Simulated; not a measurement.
# ZnS with Cd replacing Zn — gradients around a point defect

Defect: Cd replacing Zn, neutral cell, 32 atoms; a supercell of ZnS (space group P6_3mc) built from a COD entry, with the ions relaxed around the defect (PBE).

```cif
data_structure
_symmetry_space_group_name_H-M 'P 1'
_symmetry_Int_Tables_number 1
_cell_length_a 7.6454
_cell_length_b 7.6454
_cell_length_c 12.5200
_cell_angle_alpha 90.000
_cell_angle_beta 90.000
_cell_angle_gamma 120.000
_cell_volume 633.78
loop_
_atom_site_label
_atom_site_type_symbol
_atom_site_fract_x
_atom_site_fract_y
_atom_site_fract_z
_atom_site_occupancy
Cd1 Cd 0.00000 0.00000 0.00193 1
Zn2 Zn 0.00116 0.50058 0.00039 1
Zn3 Zn 0.49942 0.99884 0.00039 1
Zn4 Zn 0.49942 0.50058 0.00039 1
Zn5 Zn 0.00000 0.00000 0.50044 1
Zn6 Zn 0.99949 0.49975 0.49974 1
Zn7 Zn 0.50025 0.00051 0.49974 1
Zn8 Zn 0.50025 0.49975 0.49974 1
Zn9 Zn 0.16861 0.33722 0.25309 1
Zn10 Zn 0.16861 0.83139 0.25309 1
Zn11 Zn 0.66667 0.33333 0.24972 1
Zn12 Zn 0.66278 0.83139 0.25309 1
Zn13 Zn 0.33560 0.16780 0.74666 1
Zn14 Zn 0.33333 0.66667 0.74967 1
Zn15 Zn 0.83220 0.16780 0.74666 1
Zn16 Zn 0.83220 0.66440 0.74666 1
S17 S 0.00000 0.00000 0.20061 1
S18 S 0.00048 0.50024 0.18751 1
S19 S 0.49976 0.99952 0.18751 1
S20 S 0.49976 0.50024 0.18751 1
S21 S 0.00000 0.00000 0.68732 1
S22 S 0.00139 0.50070 0.68580 1
S23 S 0.49930 0.99861 0.68580 1
S24 S 0.49930 0.50070 0.68580 1
S25 S 0.16693 0.33386 0.43946 1
S26 S 0.16693 0.83307 0.43946 1
S27 S 0.66667 0.33333 0.43710 1
S28 S 0.66614 0.83307 0.43946 1
S29 S 0.35047 0.17523 0.93264 1
S30 S 0.33333 0.66667 0.93732 1
S31 S 0.82477 0.17523 0.93264 1
S32 S 0.82477 0.64953 0.93264 1
```

Sites (sets of like atoms) are named by element and the number of their first atom in this list.

The defect sits at fractional position (0.0000, 0.0000, 0.0019).

Level of theory: DFT, r2SCAN, plane waves and PAW, scalar-relativistic, 500 eV cutoff, Γ-centred 3×3×2 k-points, Fermi–Dirac smearing 0.01 eV.

Conventions: |V_zz| ≥ |V_yy| ≥ |V_xx|, η = (V_xx − V_yy)/V_zz, C_Q = eQV_zz/h.

Moments used: Q(33S) = -69.40 mb; Q(67Zn) = 122.0 mb. A dash for C_Q marks nuclei without such a moment.

The last gradient column comes from a run on the pure host: its own cell of 8 atoms at the same lattice, r2SCAN, 10×10×3 k-points, ions relaxed with PBE. Small differences can come from the two k-meshes.

Problem. What gradients do the nuclei at and around the defect feel?

Solution. The run is not spin-polarised.

```csv
site,atoms alike,distance (Å),V_zz (10²¹ V/m²),η,C_Q (MHz),V_zz (η) in the pure host
Cd,1,0.00,0.16,0.00,–,Zn 0.15 (0.00)
S29,3,2.48,-1.84,0.45,3.09,0.20 (0.00)
S17,1,2.49,-1.04,0.00,1.75,0.094 (0.00)
Zn2,3,3.82,-0.94,0.51,-2.77,0.15 (0.00)
Zn9,3,3.86,-0.60,0.32,-1.76,0.007 (0.00)
Zn13,3,3.89,0.38,0.24,1.13,0.007 (0.00)
S21,1,3.94,-0.099,0.00,0.167,0.094 (0.00)
S18,3,4.47,0.35,0.50,-0.586,0.094 (0.00)
S30,1,4.49,0.40,0.00,-0.670,0.20 (0.00)
Zn11,1,5.40,<0.005,–,≈0,0.007 (0.00)
Zn14,1,5.43,-0.019,0.00,-0.055,0.007 (0.00)
S22,3,5.50,-0.48,0.77,0.798,0.094 (0.00)
S27,1,7.01,0.22,0.00,-0.376,0.20 (0.00)
Zn6,3,7.31,0.14,0.31,0.409,0.15 (0.00)
```

The nearest sites are listed, then the nearest (where missing) and the farthest of each element: 14 of 16 sites, with |V_zz| up to 0.63 on the others.

Against the pure host, among the host's own atoms, the gradient tensor moves most on S29 at 2.48 Å, by 1.74 along its most changed direction (V_zz from 0.20 to -1.84, now along another axis); on Zn6, the farthest listed (7.31 Å), it moves by 0.18. On S29, Zn2 and Zn6 the largest value lies along another axis than in the host, so the two V_zz can't be compared directly. On S17 and S21 the defect's part outweighs the host's, and V_zz turns sign along the same axis.

The impurity has 4 S at 2.48–2.49 Å.

The defect repeats with the cell of 32 atoms, so it feels its images. Zn2, S18, S30, Zn11, Zn14, S22 and S27 and others lie about as near to a second image as to the first, so V_zz and η there (zeros too) aren't those beside a lone defect. The relaxation keeps the site symmetry 3m of the start, so the impurity can move only along its axis; a start off the site could end lower. Without spin–orbit coupling (the program notes it for Cd) the gradients can shift by some per cent, and by up to a factor of two, as the program warns. With these PAW files V_zz is typically within 2 to 3 % of all-electron values, but misses above 10 % occur on Zn.

Hardware: 1 thread of Intel Xeon Platinum 8375C CPU @ 2.90GHz (Ice Lake) (x86_64; 48 cores open to the job, memory cap 3.0 GiB, no GPU), a shared host with a load of 0.6 a core. Wall time 3.6 min, CPU time 3.6 min, peak memory 2.4 GiB.
